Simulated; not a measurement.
## LiBr: rattling a relaxed structure

It was reached by relaxing an invented guess, and it needn't be the stable form of this composition.

The calculation used an electronic-structure code, DFT PBE, scalar-relativistic, plane waves, PAW. Plane waves to 420 eV, a k mesh through Γ of 6×6×2 on the computed 12-atom cell and Gaussian smearing (0.02 eV); no spin polarisation.

The cell below (12 atoms, space group P6_3mc (No. 186)) is relaxed within its symmetry.

```yaml
crystal:
  lattice:
    - [4.17444, 0.00000, 0.00000]
    - [-2.08722, 3.61517, 0.00000]
    - [0.00000, 0.00000, 20.36417]
  atoms:
    - { symbol: Li, position: [0.00000, 0.00000, 0.81241] }
    - { symbol: Li, position: [0.00000, 0.00000, 0.31241] }
    - { symbol: Li, position: [0.33333, 0.66667, 0.97938] }
    - { symbol: Li, position: [0.66667, 0.33333, 0.47938] }
    - { symbol: Li, position: [0.33333, 0.66667, 0.64635] }
    - { symbol: Li, position: [0.66667, 0.33333, 0.14635] }
    - { symbol: Br, position: [0.00000, 0.00000, 0.68720] }
    - { symbol: Br, position: [0.00000, 0.00000, 0.18720] }
    - { symbol: Br, position: [0.33333, 0.66667, 0.85387] }
    - { symbol: Br, position: [0.66667, 0.33333, 0.35387] }
    - { symbol: Br, position: [0.33333, 0.66667, 0.52079] }
    - { symbol: Br, position: [0.66667, 0.33333, 0.02079] }
```

For the test it was strained at random (σ = 1.5 % a component), the atoms were moved at random (σ = 0.15 Å), and all was relaxed again on a coarse 6×6×1 mesh (in the run’s order of axes) with 0.10 eV smearing, with no symmetry imposed.

Question: Is the structure stable against such a distortion?

Answer: It returns, within 1 meV/atom of the unmoved cell on that mesh and with the same symmetry when read at 0.1 Å (P1 at 0.01 Å, so small strains and shifts remain). No instability shows in this cell; modes of other wave vectors, which need another repeat, aren't tested.

Wall time of the runs with 12 atoms in the input, where recorded: PBE single point, 7 s; PBE cell relaxation (2 runs), 50 s to 2.5 min each. They ran on one thread of Arm Neoverse V2. Launch command: `dft run input.yaml --threads 1 --pin off --max-ram 2560MiB --backend cpu --events-out ev --progress --plain --runs-dir out`. Each time covers all that its run computed. The hosts were shared, and the program was a development build.
